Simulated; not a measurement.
Input and output for LuBi: DFT, PBE, all-electron LAPW, scalar-relativistic.

The cell comes from a relaxation on PAW files under the same functional, begun from a database entry that needn't be the ground state.

Command: `dft run input.yaml --threads 2 --pin off --max-ram 5120MiB --backend cpu --events-out ev --progress --plain --runs-dir out` It took 28 s on 2 threads of Arm Neoverse V2, on a shared host, peak memory 0.56 GiB.

```yaml
crystal:
  lattice:
    - [0.0, 3.1181791826, 3.1181791826]
    - [3.1181791826, 0.0, 3.1181791826]
    - [3.1181791826, 3.1181791826, 0.0]
  atoms:
    - { symbol: Lu, position: [0.5, 0.5, 0.5] }
    - { symbol: Bi, position: [0.0, 0.0, 0.0] }
kpoints:
  mp_grid: { grid: [12, 12, 12] }
  band_path:
    path:
      - [0.0, 0.0, 0.0]
      - [0.5, 0.0, 0.5]
      - [0.625, 0.25, 0.625]
      - [0.375, 0.375, 0.75]
      - [0.0, 0.0, 0.0]
      - [0.5, 0.5, 0.5]
      - [0.5, 0.25, 0.75]
      - [0.5, 0.0, 0.5]
    npoints: 14
scf:
  occupations: { method: fermi_dirac, width: 0.05 }
hamiltonian:
  xc: pbe
  pseudopotentials: { kind: all_electron, lapw: { basis_error: 0.0005 } }
output:
  forces: true
  stress: true
  eigenvalues: true
  populations: true
```

Output:

```
Lu: projections on atomic orbitals take those of the free atom 1s2 2s2 2p6 3s2 3p6 3d10 4s2 4p6 4d10 4f14 5s2 5p6 5d1 6s2, of charge +0.00 (hamiltonian.pseudopotentials.projection_atoms)
Bi: projections on atomic orbitals take those of the free atom 1s2 2s2 2p6 3s2 3p6 3d10 4s2 4p6 4d10 4f14 5s2 5p6 5d10 6s2 6p3, of charge +0.00 (hamiltonian.pseudopotentials.projection_atoms)
LAPW: plane waves up to 7.769 Å⁻¹, error target 5.0e-4 eV per atom; small_component_spin mean_spin; Lu in spheres of 1.584 Å, 35 of its electrons in bands, Dirac shells []; Bi in spheres of 1.534 Å, 37 of its electrons in bands, Dirac shells [] (how accurate: hamiltonian.pseudopotentials.lapw.basis_error, Limitations)
Engine: dft
Pseudopotentials: kind: all_electron
Pseudopotential: Lu, LAPW, valence charge 35, lapw/all_electron/scalar/gaussian/Lu, Koelling and Harmon's equation, gaussian nucleus
Pseudopotential: Bi, LAPW, valence charge 37, lapw/all_electron/scalar/gaussian/Bi, Koelling and Harmon's equation, gaussian nucleus
Functional definition: PBE
  parameter kappa = 0.804
  parameter beta = 0.06672455060314922
  exchange = pbe_x(kappa = kappa, mu = beta*pi^2/3)
  correlation = pbe_c(beta = beta)
Crystal: 2 atoms, lattice volume = 60.636 Å³
Basis set: ecut = 229.93629960722575 eV, 531 PW (Γ), exchange–correlation at level 2
Bands: 44, of which v1, the nominal top of the filled ones, is band 36 counted from 1 (35 counted from 0)
Symmetry: 48 space group operations
Space group: Fm-3m (ITA 225), of the structure as read, at distance tolerance 3.9e-5 Å
k-points: 72 of 1728
Non-local potential: Lu, projectors of the file, none
Non-local potential: Bi, projectors of the file, none
Initial density: superposition of atomic densities (chi_scale 0.1, normalization cell, long waves kept (reshape's long-wave potential 0.00 eV rms))
Initial wavefunctions: plane waves of lowest kinetic energy (no species holds an atomic orbital)
Functional: x = pbe(κ = 0.804, μ = 0.2195149727645171), c = pbe(β = 0.06672455060314922)
iter 1 solved again at ethr=8.38e-4 eV; its pass at ethr=1.00e-1 eV (dr2=6.03e-1 eV) is discarded
SCF iter   1: F=—  HF=-981950.651013 eV  |F-HF|=—  |Δ(HF+E_count)|=         —  Δρ=2.12e-2  dr2=6.03e-1  ethr=8.38e-4  ⟨swp⟩=2.0  Hψ=19225  notcnv=0
preconditioner: auto → Kerker (q_TF=auto, 2.808 Å⁻¹)  [metal: Δε(μ)=0.031 eV  Ē_g=17.419 eV  σ=0.050 eV  W_gap=0.15  n_scr=14 (ndim 8)  ℏωp=29.4 eV  f_vac=0.054  D(μ)=0.30/eV (n_scr^D=0)]
SCF iter   2: F=—  HF=-981950.528273 eV  |F-HF|=—  |Δ(HF+E_count)|=   1.23e-1  Δρ=1.46e-2  dr2=3.04e-1  ethr=8.38e-4  ⟨swp⟩=2.0  Hψ=9932  notcnv=0
SCF iter   3: F=—  HF=-981950.530814 eV  |F-HF|=—  |Δ(HF+E_count)|=   2.54e-3  Δρ=1.05e-2  dr2=1.70e-1  ethr=4.23e-4  ⟨swp⟩=2.0  Hψ=8612  notcnv=0
SCF iter   4: F=—  HF=-981950.465357 eV  |F-HF|=—  |Δ(HF+E_count)|=   6.55e-2  Δρ=5.62e-3  dr2=5.09e-2  ethr=2.36e-4  ⟨swp⟩=2.0  Hψ=9419  notcnv=0
SCF iter   5: F=—  HF=-981950.471700 eV  |F-HF|=—  |Δ(HF+E_count)|=         —  Δρ=2.31e-3  dr2=9.41e-3  ethr=7.08e-5  ⟨swp⟩=2.0  Hψ=9009  notcnv=0
the basis was enlarged: its passes take 299.1 KiB over the memory plan, 2 of 2 planned eigensolver slots
iter 6 solved again at ethr=6.93e-7 eV; its pass at ethr=1.31e-5 eV (dr2=4.99e-4 eV) is discarded
SCF iter   6: F=—  HF=-981950.465854 eV  |F-HF|=—  |Δ(HF+E_count)|=   5.85e-3  Δρ=8.70e-4  dr2=4.98e-4  ethr=6.93e-7  ⟨swp⟩=2.0  Hψ=15785  notcnv=0
SCF iter   7: F=—  HF=-981950.465887 eV  |F-HF|=—  |Δ(HF+E_count)|=   3.32e-5  Δρ=4.59e-4  dr2=1.36e-4  ethr=6.92e-7  ⟨swp⟩=2.0  Hψ=9368  notcnv=0
SCF iter   8: F=—  HF=-981950.465921 eV  |F-HF|=—  |Δ(HF+E_count)|=   3.39e-5  Δρ=7.84e-5  dr2=5.85e-6  ethr=1.89e-7  ⟨swp⟩=2.5  Hψ=9407  notcnv=0
SCF iter   9: F=—  HF=-981950.465922 eV  |F-HF|=—  |Δ(HF+E_count)|=   1.23e-6  Δρ=3.21e-5  dr2=1.20e-6  ethr=8.13e-9  ⟨swp⟩=3.0  Hψ=9542  notcnv=0
SCF iter  10: F=—  HF=-981950.465922 eV  |F-HF|=—  |Δ(HF+E_count)|=   1.31e-7  Δρ=1.54e-5  dr2=2.91e-7  ethr=1.67e-9  ⟨swp⟩=2.2  Hψ=9385  notcnv=0
SCF iter  11: F=-981950.465922 eV  HF=-981950.465922 eV  |F-HF|=3.31e-8  |Δ(HF+E_count)|=   1.84e-8  Δρ=5.82e-6  dr2=3.72e-8  ethr=4.04e-10  ⟨swp⟩=2.8  Hψ=9473  notcnv=0
SCF 1 converged in 11 iterations: F = -981950.465922 eV  dr2 = 3.72e-8
NSCF: frozen V_eff on 99 k-points
SCF converged after 11 iterations
Free energy (F): -981950.465922 eV
Harris-Foulkes:  -981950.465922 eV  (|F-HF|=3.31e-8)
Internal energy: -981950.464131 eV  (E = F + TS)
E sigma→0 (E₀):  -981950.465027 eV
Entropy (-TS):   -0.001791 eV (-0.896 meV/atom)
Fermi energy:    15.258602 eV
--- Per-component energies (eV) ---
  E_band       = -4309.767291
  E_kinetic    = 1117542.302904
  E_xc         = -19016.143227
  E_electrostatic = -2080476.623808  (all electrons and nuclei)
  E_smearing   = -0.001791  (= −TS)
  E_closure    = 0.000000  (closes the sum)
  E_atoms      = -981940.662545  (free atoms, spherical and without spin; not in F)
  Σ components = -981950.465922   (vs F -981950.465922, Δ=0.00e0)
  Basis errors (estimates in eV, not in F): energy 1.7e-4 per atom: plane waves 1.5e-4 (8.2e-5 summed), levels above the bands 5.7e-70, relativity 1.8e-8, radial functions 2.0e-5, core shells 2.5e-7; eigenvalues (radial functions only) 1.4e-6; not estimated: angular momenta, meshes, grids; target (lapw.basis_error) 5.0e-4; muffin-tin radii Lu 1.584 Å, Bi 1.534 Å
--- Forces (eV/Å), atoms counted from 1 ---
  atom   1  Lu    -0.00000000     0.00000000     0.00000000
  atom   2  Bi     0.00000000     0.00000000    -0.00000000
  max |Σ_I F_I| component: 2.33e-30 eV/Å
--- Stress (GPa, compression-positive) ---
        0.000602       0.000000       0.000000
        0.000000       0.000602      -0.000000
        0.000000      -0.000000       0.000602
  P = ⅓ Tr σ = 0.0006 GPa (0.006 kbar)
--- Band table (eV; the first three rows and the last of 72) ---
  k-point 0: bands = ["-172.4473", "-172.4473", "-172.4473", "-172.4345", "-172.4345", "-137.2017", "-132.3161", "-132.3161", "-132.3161", "-132.3142", "-132.3142", "-132.3142", "-132.3118", "-75.4510", "-75.4510", "-75.4510", "-41.7247", "-12.3785", "-12.3785", "-12.3785", "-6.8961", "-6.8961", "-6.8394", "-6.8394", "-6.8394", "3.6620", "9.5190", "9.5190", "9.5190", "9.5248", "9.5486", "9.5486", "9.5486", "16.0795", "16.0795", "16.0795", "16.4067", "16.4067", "16.4067", "17.1079", "17.1634", "17.1634", "21.4639", "25.2875"]
  k-point 1: bands = ["-172.4473", "-172.4473", "-172.4473", "-172.4345", "-172.4345", "-137.2017", "-132.3161", "-132.3161", "-132.3161", "-132.3142", "-132.3142", "-132.3142", "-132.3118", "-75.4510", "-75.4510", "-75.4510", "-41.7246", "-12.3816", "-12.3796", "-12.3796", "-6.8939", "-6.8939", "-6.8389", "-6.8386", "-6.8386", "3.7263", "9.5188", "9.5207", "9.5207", "9.5255", "9.5477", "9.5477", "9.5486", "14.9263", "15.5326", "15.5326", "16.5574", "16.5709", "16.5709", "17.7223", "17.7223", "18.1489", "21.6903", "24.5553"]
  k-point 2: bands = ["-172.4473", "-172.4473", "-172.4473", "-172.4345", "-172.4345", "-137.2017", "-132.3161", "-132.3161", "-132.3161", "-132.3142", "-132.3142", "-132.3142", "-132.3118", "-75.4510", "-75.4510", "-75.4510", "-41.7245", "-12.3901", "-12.3827", "-12.3827", "-6.8880", "-6.8880", "-6.8375", "-6.8365", "-6.8365", "3.9110", "9.5185", "9.5255", "9.5255", "9.5273", "9.5455", "9.5455", "9.5488", "13.5704", "14.8319", "14.8319", "16.5862", "16.7957", "16.7957", "18.7091", "18.7091", "19.5622", "22.1629", "23.5689"]
  k-point 71: bands = ["-172.4473", "-172.4473", "-172.4473", "-172.4345", "-172.4345", "-137.2017", "-132.3161", "-132.3161", "-132.3161", "-132.3142", "-132.3142", "-132.3142", "-132.3118", "-75.4510", "-75.4510", "-75.4510", "-41.7237", "-12.4041", "-12.4041", "-12.4030", "-6.8952", "-6.8701", "-6.8318", "-6.8318", "-6.8187", "4.9083", "9.5287", "9.5338", "9.5338", "9.5388", "9.5408", "9.5408", "9.5549", "12.4989", "12.4989", "12.5353", "17.3779", "17.5627", "17.5627", "18.7804", "19.1317", "21.8587", "22.8790", "23.9878"]
--- Löwdin populations: 2 sites ---
  site symbol       q [e]
     0     Lu     70.5487
     1     Bi     83.4011
  spilling = 0.000326 (of n_electrons = 154.000000)
```

populations.tsv:

```
# site	symbol	l	j	q
# orbitals = lowdin
# n_electrons = 154.000000
# spilling = 0.000326
# projection_atom_Lu: 1s2 2s2 2p6 3s2 3p6 3d10 4s2 4p6 4d10 4f14 5s2 5p6 5d1 6s2
# projection_atom_Bi: 1s2 2s2 2p6 3s2 3p6 3d10 4s2 4p6 4d10 4f14 5s2 5p6 5d10 6s2 6p3
0	Lu	0_1S	-	2.000000
0	Lu	0_2S	-	1.999991
0	Lu	0_3S	-	1.999887
0	Lu	0_4S	-	1.998811
0	Lu	0_5S	-	1.977695
0	Lu	0_6S	-	0.535050
0	Lu	1_2P	-	6.000000
0	Lu	1_3P	-	5.999999
0	Lu	1_4P	-	5.999956
0	Lu	1_5P	-	5.991720
0	Lu	2_3D	-	10.000000
0	Lu	2_4D	-	9.999981
0	Lu	2_5D	-	2.049651
0	Lu	3_4F	-	13.995923
1	Bi	0_1S	-	2.000000
1	Bi	0_2S	-	1.999986
1	Bi	0_3S	-	1.999829
1	Bi	0_4S	-	1.998426
1	Bi	0_5S	-	1.983109
1	Bi	0_6S	-	1.609615
1	Bi	1_2P	-	6.000000
1	Bi	1_3P	-	5.999998
1	Bi	1_4P	-	5.999890
1	Bi	1_5P	-	5.992217
1	Bi	1_6P	-	3.837365
1	Bi	2_3D	-	10.000000
1	Bi	2_4D	-	9.999994
1	Bi	2_5D	-	9.980661
1	Bi	3_4F	-	13.999998
```

Next run (cell and atoms relaxed), as changes to the input before:

```diff
   mp_grid: { grid: [12, 12, 12] }
-  band_path:
-    path:
-      - [0.0, 0.0, 0.0]
-      - [0.5, 0.0, 0.5]
-      - [0.625, 0.25, 0.625]
-      - [0.375, 0.375, 0.75]
-      - [0.0, 0.0, 0.0]
-      - [0.5, 0.5, 0.5]
-      - [0.5, 0.25, 0.75]
-      - [0.5, 0.0, 0.5]
-    npoints: 14
 scf:
   eigenvalues: true
-  populations: true
+relax:
+  f_tol: 0.005
+  max_steps: 12
+  cell: {}
```

Results part of the output:

```
basis re-selected at this cell: Δ(F+E_penalty+E_count) = -1.304e-8 eV, ΔP = +0.000 GPa vs the last step (what re-selecting the basis moved, after the strain that the cell walked since its last selection, with what the two solves' SCF thresholds leave and, on support functions, any second-order correction that the steps lacked; it is no measure of the basis error at this ecutwfc). This SCF's stress stands 7.58e-4 GPa from its target on what of the cell is left free (relax.cell.stress_tol is 5.00e-2 GPa) and its largest allowed force component is 6.70e-31 eV/Å (relax.f_tol is 5.00e-3 eV/Å): within both
SCF converged after 2 iterations
Free energy (F): -981950.465887 eV
Harris-Foulkes:  -981950.465887 eV  (|F-HF|=9.78e-9)
Internal energy: -981950.464096 eV  (E = F + TS)
E sigma→0 (E₀):  -981950.464992 eV
Entropy (-TS):   -0.001791 eV (-0.896 meV/atom)
Fermi energy:    15.258619 eV
--- Per-component energies (eV) ---
  E_band       = -4309.768689
  E_kinetic    = 1117542.310138
  E_xc         = -19016.142518
  E_electrostatic = -2080476.631716  (all electrons and nuclei)
  E_smearing   = -0.001791  (= −TS)
  E_closure    = 0.000000  (closes the sum)
  E_atoms      = -981940.662545  (free atoms, spherical and without spin; not in F)
  Σ components = -981950.465887   (vs F -981950.465887, Δ=0.00e0)
[... lines left out ...]
       -0.000000       0.000758       0.000000
       -0.000000       0.000000       0.000758
  P = ⅓ Tr σ = 0.0008 GPa (0.008 kbar)
--- Band table (eV; the first three rows and the last of 72) ---
  k-point 0: bands = ["-172.4468", "-172.4468", "-172.4468", "-172.4339", "-172.4339", "-137.2021", "-132.3167", "-132.3167", "-132.3167", "-132.3147", "-132.3147", "-132.3147", "-132.3124", "-75.4514", "-75.4514", "-75.4514", "-41.7244", "-12.3782", "-12.3782", "-12.3782", "-6.8964", "-6.8964", "-6.8398", "-6.8398", "-6.8398", "3.6619", "9.5195", "9.5195", "9.5195", "9.5253", "9.5491", "9.5491", "9.5491", "16.0794", "16.0794", "16.0794", "16.4067", "16.4067", "16.4067", "17.1079", "17.1635", "17.1635", "21.4639", "25.2876"]
  k-point 1: bands = ["-172.4468", "-172.4468", "-172.4468", "-172.4339", "-172.4339", "-137.2021", "-132.3167", "-132.3167", "-132.3167", "-132.3147", "-132.3147", "-132.3147", "-132.3124", "-75.4514", "-75.4514", "-75.4514", "-41.7243", "-12.3814", "-12.3794", "-12.3794", "-6.8942", "-6.8942", "-6.8393", "-6.8390", "-6.8390", "3.7262", "9.5192", "9.5212", "9.5212", "9.5260", "9.5482", "9.5482", "9.5491", "14.9263", "15.5325", "15.5325", "16.5574", "16.5709", "16.5709", "17.7223", "17.7223", "18.1489", "21.6903", "24.5554"]
  k-point 2: bands = ["-172.4468", "-172.4468", "-172.4468", "-172.4339", "-172.4339", "-137.2021", "-132.3167", "-132.3167", "-132.3167", "-132.3147", "-132.3147", "-132.3147", "-132.3124", "-75.4514", "-75.4514", "-75.4514", "-41.7242", "-12.3898", "-12.3825", "-12.3825", "-6.8883", "-6.8883", "-6.8379", "-6.8368", "-6.8368", "3.9109", "9.5190", "9.5260", "9.5260", "9.5278", "9.5459", "9.5459", "9.5493", "13.5703", "14.8319", "14.8319", "16.5862", "16.7957", "16.7957", "18.7092", "18.7092", "19.5621", "22.1629", "23.5689"]
  k-point 71: bands = ["-172.4468", "-172.4468", "-172.4468", "-172.4339", "-172.4339", "-137.2021", "-132.3167", "-132.3167", "-132.3167", "-132.3147", "-132.3147", "-132.3147", "-132.3124", "-75.4514", "-75.4514", "-75.4514", "-41.7234", "-12.4039", "-12.4039", "-12.4028", "-6.8955", "-6.8704", "-6.8321", "-6.8321", "-6.8191", "4.9082", "9.5292", "9.5343", "9.5343", "9.5392", "9.5413", "9.5413", "9.5554", "12.4989", "12.4989", "12.5353", "17.3779", "17.5628", "17.5628", "18.7805", "19.1317", "21.8587", "22.8791", "23.9878"]
--- Relaxed structure (1 steps of the walk, 1 accepted, 1 SCFs on fresh bases) ---
  F+E_penalty+E_count = -981950.46588716 eV   max|allowed force component| = 6.697e-31 eV/Å   (the final SCF, on the basis selected at the relaxed cell)
  cell:  # Å, volume = 60.6364 Å³
    - [0.0, 3.1181791826, 3.1181791826]
    - [3.1181791826, 0.0, 3.1181791826]
    - [3.1181791826, 3.1181791826, 0.0]
  atoms:
    - { symbol: Lu, position: [0.5, 0.5, 0.5] }
    - { symbol: Bi, position: [0.0, 0.0, 0.0] }
```

Next run (no relativity), as changes to the input before:

```diff
   mp_grid: { grid: [12, 12, 12] }
+  band_path:
+    path:
+      - [0.0, 0.0, 0.0]
+      - [0.5, 0.0, 0.5]
+      - [0.625, 0.25, 0.625]
+      - [0.375, 0.375, 0.75]
+      - [0.0, 0.0, 0.0]
+      - [0.5, 0.5, 0.5]
+      - [0.5, 0.25, 0.75]
+      - [0.5, 0.0, 0.5]
+    npoints: 8
 scf:
   xc: pbe
-  pseudopotentials: { kind: all_electron, lapw: { basis_error: 0.0005 } }
+  pseudopotentials:
+    kind: all_electron
+    lapw: { basis_error: 0.0005 }
+    relativity: none
 output:
   eigenvalues: true
-relax:
-  f_tol: 0.005
-  max_steps: 12
-  cell: {}
+  populations: true
```

Results part of the output:

```
SCF 1 converged in 10 iterations: F = -923969.355235 eV  dr2 = 3.44e-8
NSCF: frozen V_eff on 57 k-points
SCF converged after 10 iterations
Free energy (F): -923969.355235 eV
Harris-Foulkes:  -923969.355235 eV  (|F-HF|=1.58e-8)
Internal energy: -923969.352483 eV  (E = F + TS)
E sigma→0 (E₀):  -923969.353859 eV
Entropy (-TS):   -0.002752 eV (-1.376 meV/atom)
Fermi energy:    15.610452 eV
--- Per-component energies (eV) ---
  E_band       = -4522.688164
  E_kinetic    = 923743.831433
  E_xc         = -17868.510133
  E_electrostatic = -1829844.673784  (all electrons and nuclei)
  E_smearing   = -0.002752  (= −TS)
  E_closure    = 0.000000  (closes the sum)
  E_atoms      = -923958.626142  (free atoms, spherical and without spin; not in F)
  Σ components = -923969.355235   (vs F -923969.355235, Δ=0.00e0)
  Basis errors (estimates in eV, not in F): energy 1.7e-4 per atom: plane waves 1.5e-4 (8.1e-5 summed), levels above the bands 1.8e-74, relativity 0.0e0, radial functions 2.1e-5, core shells 7.6e-7; eigenvalues (radial functions only) 1.2e-6; not estimated: angular momenta, meshes, grids; target (lapw.basis_error) 5.0e-4; muffin-tin radii Lu 1.579 Å, Bi 1.539 Å
--- Forces (eV/Å), atoms counted from 1 ---
  atom   1  Lu    -0.00000000    -0.00000000    -0.00000000
  atom   2  Bi    -0.00000000     0.00000000    -0.00000000
  max |Σ_I F_I| component: 4.75e-30 eV/Å
--- Stress (GPa, compression-positive) ---
        4.250493       0.000000       0.000000
        0.000000       4.250493       0.000000
        0.000000       0.000000       4.250493
  P = ⅓ Tr σ = 4.2505 GPa (42.505 kbar)
--- Band table (eV; the first three rows and the last of 72) ---
  k-point 0: bands = ["-172.8363", "-172.8363", "-172.8363", "-172.8194", "-172.8194", "-152.3557", "-152.3557", "-152.3557", "-152.3539", "-152.3539", "-152.3539", "-152.3518", "-104.5928", "-68.6846", "-68.6846", "-68.6846", "-29.9378", "-10.1127", "-10.1127", "-10.0625", "-10.0625", "-10.0625", "-9.2908", "-9.2908", "-9.2908", "5.6478", "5.6607", "5.6607", "5.6607", "5.6647", "5.6647", "5.6647", "6.5019", "16.5540", "16.5540", "16.5540", "16.6911", "16.6911", "16.6911", "17.1780", "17.1780", "21.2331", "21.6954", "26.0741"]
  k-point 1: bands = ["-172.8363", "-172.8363", "-172.8363", "-172.8194", "-172.8194", "-152.3557", "-152.3557", "-152.3557", "-152.3539", "-152.3539", "-152.3539", "-152.3518", "-104.5928", "-68.6846", "-68.6846", "-68.6846", "-29.9376", "-10.1204", "-10.1204", "-10.0632", "-10.0622", "-10.0622", "-9.2945", "-9.2822", "-9.2822", "5.6481", "5.6594", "5.6612", "5.6612", "5.6643", "5.6643", "5.6647", "6.5847", "15.6944", "15.9427", "15.9427", "16.7277", "16.7277", "17.1688", "17.9374", "17.9374", "21.6134", "21.9175", "25.3162"]
  k-point 2: bands = ["-172.8363", "-172.8363", "-172.8363", "-172.8194", "-172.8194", "-152.3557", "-152.3557", "-152.3557", "-152.3539", "-152.3539", "-152.3539", "-152.3518", "-104.5928", "-68.6846", "-68.6846", "-68.6846", "-29.9370", "-10.1409", "-10.1409", "-10.0650", "-10.0611", "-10.0611", "-9.3045", "-9.2593", "-9.2593", "5.6488", "5.6565", "5.6627", "5.6627", "5.6635", "5.6635", "5.6648", "6.8264", "14.5740", "15.2062", "15.2062", "16.9377", "16.9377", "17.4063", "19.0007", "19.0007", "22.2087", "22.5410", "24.5682"]
  k-point 71: bands = ["-172.8363", "-172.8363", "-172.8363", "-172.8194", "-172.8194", "-152.3557", "-152.3557", "-152.3557", "-152.3539", "-152.3539", "-152.3539", "-152.3518", "-104.5928", "-68.6846", "-68.6846", "-68.6846", "-29.9337", "-10.1819", "-10.1088", "-10.0616", "-10.0616", "-10.0494", "-9.3270", "-9.3270", "-9.2319", "5.6530", "5.6592", "5.6592", "5.6592", "5.6631", "5.6667", "5.6667", "8.3172", "13.0569", "13.0569", "13.3362", "17.8290", "17.8290", "18.2064", "18.9636", "19.7219", "23.3833", "23.9749", "24.2277"]
--- Löwdin populations: 2 sites ---
  site symbol       q [e]
     0     Lu     70.6842
     1     Bi     83.2699
  spilling = 0.000298 (of n_electrons = 154.000000)
```
